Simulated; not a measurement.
# Field gradients at the nuclei in TaNO under strain

The cell is a structure deposited in the COD, relaxed with PBE at fixed cell and then changed (z compressed by 1 %, ions relaxed).

```
Ta N O
1.0
     4.99000    0.00000    0.00000
     0.00000    5.05000    0.00000
    -0.88509    0.00000    5.07288
Ta N O
4 4 4
Direct
  0.29378 0.04564 0.21555
  0.70622 0.54564 0.28445
  0.70622 0.95436 0.78445
  0.29378 0.45436 0.71555
  0.44225 0.75580 0.48089
  0.55775 0.25580 0.01911
  0.55775 0.24420 0.51911
  0.44225 0.74420 0.98089
  0.06297 0.32840 0.34367
  0.93703 0.82840 0.15633
  0.93703 0.67160 0.65633
  0.06297 0.17160 0.84367
```

Sites (sets of like atoms) are named by element and the number of their first atom in this list.

Method: Kohn–Sham DFT, PBE, plane waves and PAW, scalar-relativistic, 420 eV cutoff, Γ-centred 6×6×6 k-points, Fermi–Dirac smearing 0.02 eV.

C_Q = eQV_zz/h, which is 24.18 MHz for Q = 1 b and V_zz = 10²¹ V/m²; η = (V_xx − V_yy)/V_zz.

¹⁸¹Ta: I = 7/2, Q = 3170 mb; ¹⁴N: I = 1, Q = 20.44 mb; ¹⁷O: I = 5/2, Q = -25.58 mb. Nuclear quadrupole moments: year-2017 set (Pyykkö).

```
site  atoms (order as listed)                             first shell  V_zz (10²¹ V/m²)     η  C_Q (MHz)
  Ta               1, 2, 3, 4  3 O at 2.02–2.15 Å, 4 N at 2.05–2.15 Å            -13.69  0.91      -1049
   N               5, 6, 7, 8                     4 Ta at 2.05–2.15 Å              1.13  0.61      0.557
   O            9, 10, 11, 12                     3 Ta at 2.02–2.15 Å             -2.91  0.88       1.80
```

Without spin–orbit coupling the gradients at and beside Ta can be off by some per cent, at some sites by more. With these PAW files V_zz is typically within 2 to 3 % of all-electron values, but misses above 10 % occur on Ta. At this changed cell the PBE pressure is 6 GPa.

The run behind this (12 atoms in its input) took 33 s of wall time on 4 threads of Arm Neoverse V1, with a peak memory of 0.87 GiB. Command: `dft run input.yaml --threads 4 --pin off --max-ram 8192MiB --backend cpu --events-out ev --progress --plain --runs-dir out`. The host was shared with other jobs. The program was a development build.
